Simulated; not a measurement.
HgO:

```
Hg O
1.0
     3.38139    0.00000    0.00000
     0.00000    3.38139    0.00000
     0.00000    0.00000    3.38139
Hg O
1 1
Direct
  0.50000 0.50000 0.50000
  0.00000 0.00000 0.00000
```

The cell was built by a generator and needn't be a form met in nature.

```yaml
Program: an electronic-structure code
Task: relaxation of cell and atoms
Functional: revPBE
Dispersion: D4
Potentials_or_basis: built-in PAW
Cutoff: "420 eV (not typed: the program's choice for these potentials)"
k_mesh: 8 × 8 × 8
Occupations: fermi-dirac, width 0.05 eV
Spin: no spin polarisation
```

At the start: volume 19.33 Å³/atom.

How do energy, volume and symmetry change on relaxing?

It ends after 9 steps and the volume is 13.47 Å³/atom (-30.3 %); space group Pm-3m (No. 221, to 0.05 Å).

Step by step:
```tsv
step	energy change (eV)	largest force (eV/Å)	volume (Å³)
1	0.0000	0.0000	38.66
2	-0.5594	0.0000	33.28
3	-0.9048	0.0000	28.42
4	-0.9303	0.0000	26.46
5	-0.9337	0.0000	26.99
6	-0.9336	0.0000	27.03
7	-0.9270	0.0000	27.03
8	-0.9274	0.0000	26.93
9	-0.9271	0.0000	26.93
```

Final structure:
```cif
data_structure
_symmetry_space_group_name_H-M 'P 1'
_symmetry_Int_Tables_number 1
_cell_length_a 2.9974
_cell_length_b 2.9974
_cell_length_c 2.9974
_cell_angle_alpha 90.000
_cell_angle_beta 90.000
_cell_angle_gamma 90.000
_cell_volume 26.93
loop_
_atom_site_label
_atom_site_type_symbol
_atom_site_fract_x
_atom_site_fract_y
_atom_site_fract_z
_atom_site_occupancy
Hg1 Hg 0.50000 0.50000 0.50000 1
O1 O 0.00000 0.00000 0.00000 1
```

Caveat: the volume moved by over 15 %; the plane-wave basis is chosen anew once the cell has moved, so the energies of steps on either side of that aren't comparable; the pressure holds a Pulay correction of +0.4 GPa for the finite cutoff; pairwise dispersion overbinds metals, which lowers pressure and volume; the PAW data sets come from PBE, with cores solved anew for the run's functional, which leaves a small shift of forces and pressure.

The revPBE+D4 cell relaxation behind this (2 atoms in its input) took 7.5 s (wall time) on 2 threads of Arm Neoverse V2, with a peak memory of 0.3 GiB. The command was `dft run input.yaml --threads 2 --pin off --max-ram 5632MiB --backend cpu --events-out ev --progress --plain --runs-dir out`. The host was shared, so the time is rough. The program was a development build.
